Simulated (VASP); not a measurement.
The system is CuF2.

```xyz
3
Lattice="2.5939 -1.5901 0.0000 2.5939 1.5901 0.0000 -0.0026 0.0000 3.6580" Properties=species:S:1:pos:R:3 pbc="T T T"
Cu    0.0000    0.0000    0.0000
F     3.5680    0.0000    1.0568
F     1.6173    0.0000    2.6012
```

The cell comes from a database or a generator and needn't be the stable form of this composition.

Base run:

```yaml
Program: VASP 6.6.1
Functional: LDA
Potentials_or_basis: VASP PAW LDA potentials, release 64 (Cu, F)
Cutoff: 520 eV
k_mesh: 7 × 7 × 5
Occupations: gaussian, width 0.05 eV
Spin: no spin polarisation
Hubbard_terms: Cu d U = 3 eV
```

Its results: band gap on the k mesh none (metal or under the smearing width); pressure -6.1 GPa; largest force 1.846 eV/Å.

The run is repeated on the same cell with these changes: hubbard terms from Cu d U = 3 eV to Cu d U = 7 eV. What comes out?

Band gap on the k mesh none (metal or under the smearing width); pressure -8.4 GPa; largest force 1.955 eV/Å.

Caveats: an odd number of electrons without spin polarisation forces a metal; a magnetic or distorted state may lie lower; the run has no spin polarisation; U without spin polarisation on a metal has little footing.

Not every run made on this cell is shown here.

Timing: of two timed runs behind this (LDA+U single point; inputs of 3 atoms), the shorter took 10 s of wall time and the longer 51 s, on one MPI rank of Intel Xeon 6975P-C (Granite Rapids) or Intel Xeon Platinum 8175M (Skylake/Cascade Lake). Launch command: `mpirun -np 1 vasp_std > vasp.out`. The hosts were shared with other jobs.
